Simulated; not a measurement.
An input:

```yaml
crystal:
  lattice:
    - [-1.5099780552, 1.5099780552, 1.5099780552]
    - [1.5099780552, -1.5099780552, 1.5099780552]
    - [1.5099780552, 1.5099780552, -1.5099780552]
  atoms:
    - { symbol: P, position: [0.0, 0.0, 0.0] }
hamiltonian:
  xc: r2scan
  pseudopotentials:
    kind: paw
    paw:
      P: "pseudopotentials/P.paw"
basis:
  ecutwfc: 500
  fft_grid_basis: typed
kpoints:
  mp_grid: { grid: [16, 16, 16], shift: [0, 0, 0] }
magnetization:
  spin_polarized: false
scf:
  occupations: { method: fermi_dirac, width: 0.1 }
  lower_state_search: "off"
output:
  stress: true
```

Terminal output

```
Engine: dft, x86_64-unknown-linux-gnu
Pseudopotentials: kind: paw
Pseudopotential: P, paw, valence charge 5, recommended cutoff 500 eV (meta_gga) 
Functional definition: r2SCAN
  parameter k0 = 0.174
  parameter k1 = 0.065
  parameter a1 = 4.9479
  exchange = r2scan_x(k0 = k0, k1 = k1, a1 = a1)
  correlation = r2scan_c
Crystal: 1 atoms, lattice volume = 13.771 Å³
Basis set: ecut = 500 eV, 369 PW (Γ), exchange–correlation on 80×80×80 points (64 copies of the dense FFT grid, shifted against one another)
Bands: 7, of which v1, the nominal top of the filled ones, is band 3 counted from 1 (2 counted from 0)
Symmetry: 48 space group operations
Space group: Im-3m (ITA 229), of the structure as read, at distance tolerance 2.4e-5 Å
k-points: 145 of 4096
Non-local potential: P, projectors of the file, l = 0: 2, l = 1: 2, l = 2: 2
PAW form: soft (Blöchl's): semilocal exchange-correlation on the pseudo side does not see the compensation charge
PAW frozen core: P, regenerated for the run's functional (the file was generated under x = pbe(κ = 0.804, μ = 0.2195149727645171), c = pbe(β = 0.06672455060314922))
PAW one-centre angular grid: P, 302 points (default); XC on 160 Gauss nodes
Initial density: superposition of atomic densities (neutral atoms: chi_scale 0, normalization atom), corrected by the library's trained network
Initial wavefunctions: pseudopotential atomic-orbital guess
Functional: x = r2scan, c = r2scan; τ floored in thin density (d = 2e-4 eV/Å³)
SCF iter   1: F=-758.254298 eV  HF=-758.233135 eV  |F-HF|=2.12e-2  |Δ(HF+E_count)|=         —  Δρ=4.91e-3  dr2=1.98e-3  dr2_τ=3.27e-3  ethr=1.77e-3  ⟨swp⟩=6.3  Hψ=9938  notcnv=0
SCF iter   2: F=-758.257448 eV  HF=-758.256523 eV  |F-HF|=9.24e-4  |Δ(HF+E_count)|=   2.34e-2  Δρ=3.04e-3  dr2=6.24e-4  dr2_τ=5.15e-5  ethr=3.95e-5  ⟨swp⟩=2.0  Hψ=3162  notcnv=0  defer=28
SCF iter   3: F=-758.257697 eV  HF=-758.257677 eV  |F-HF|=1.96e-5  |Δ(HF+E_count)|=   1.15e-3  Δρ=4.51e-4  dr2=1.39e-5  dr2_τ=1.49e-6  ethr=1.25e-5  ⟨swp⟩=2.0  Hψ=1353  notcnv=0  defer=28
iter 4 did not close the SCF: its close was put off for the readings that it lacked (scf_convergence_deferred on its scf_iter line)
SCF iter   4: F=-758.257700 eV  HF=-758.257700 eV  |F-HF|=1.02e-7  |Δ(HF+E_count)|=   2.25e-5  Δρ=2.85e-5  dr2=4.11e-8  dr2_τ=5.13e-9  ethr=2.77e-7  ⟨swp⟩=2.0  Hψ=1350  notcnv=0  defer=28
iter 5 did not close the SCF: its close was put off for the readings that it lacked (scf_convergence_deferred on its scf_iter line)
SCF iter   5: F=-758.257700 eV  HF=-758.257700 eV  |F-HF|=2.27e-9  |Δ(HF+E_count)|=   1.21e-7  Δρ=3.91e-6  dr2=9.23e-10  dr2_τ=1.11e-10  ethr=8.22e-10  ⟨swp⟩=2.0  Hψ=1377  notcnv=0  defer=28
SCF iter   6: F=-758.257700 eV  HF=-758.257700 eV  |F-HF|=4.56e-11  |Δ(HF+E_count)|=   2.70e-9  Δρ=4.81e-7  dr2=1.73e-11  dr2_τ=4.42e-13  ethr=1.85e-11  ⟨swp⟩=1.0  Hψ=2803  notcnv=0
SCF 1 converged in 6 iterations: F = -758.257700 eV  dr2 = 1.73e-11
SCF converged after 6 iterations
Free energy (F): -758.257700 eV
Harris-Foulkes:  -758.257700 eV  (|F-HF|=4.56e-11)
Internal energy: -758.241590 eV  (E = F + TS)
E sigma→0 (E₀):  -758.249645 eV
Entropy (-TS):   -0.016110 eV (-16.110 meV/atom)
Fermi energy:    11.970118 eV
--- Per-component energies (eV) ---
  E_band       = 25.053008
  E_kinetic    = 70.555750
  E_local      = -13.193382  (includes V_loc(G=0)·N_el)
  E_nonlocal   = 32.949924
  E_hartree    = 2.535968
  E_xc         = -58.452378
  E_vxc        = -65.798680  (∫ρ·V_xc dr)
  E_paw        = -575.640864  (= ΣΔE_a)
  E_vpaw       = -7.782255  (= ΣTr[D̂ρ^β])
  E_aug_tail   = 0.000001  (compensation charges beyond the density's cutoff)
  E_vtau       = 3.249703  (kinetic-family band-sum trace: ∫τ·v_τ [+ j·A + Jᵃ·Aᵃ] dr)
  E_ewald      = -216.905766
  E_core_change = -0.090842  (= ΣΔE_core)
  E_smearing   = -0.016110  (= −TS)
  E_closure    = 0.000000  (closes the sum)
  Σ components = -758.257700   (vs F -758.257700, Δ=0.00e0)
--- Stress (GPa, compression-positive) ---
        3.974101       0.000000       0.000000
       -0.000000       3.974101       0.000000
        0.000000      -0.000000       3.974101
  P = ⅓ Tr σ = 3.9741 GPa (39.741 kbar)
```

Launched by

```sh
dft run input.yaml --threads 1 --pin off --max-ram 3584MiB --backend cpu --events-out ev --progress --plain --runs-dir out
```

On 1 thread of Intel(R) Xeon(R) Platinum 8259CL CPU @ 2.50GHz (Skylake/Cascade Lake) (shared host) this took about 3.2 s of wall time and 3.1 s of CPU time.
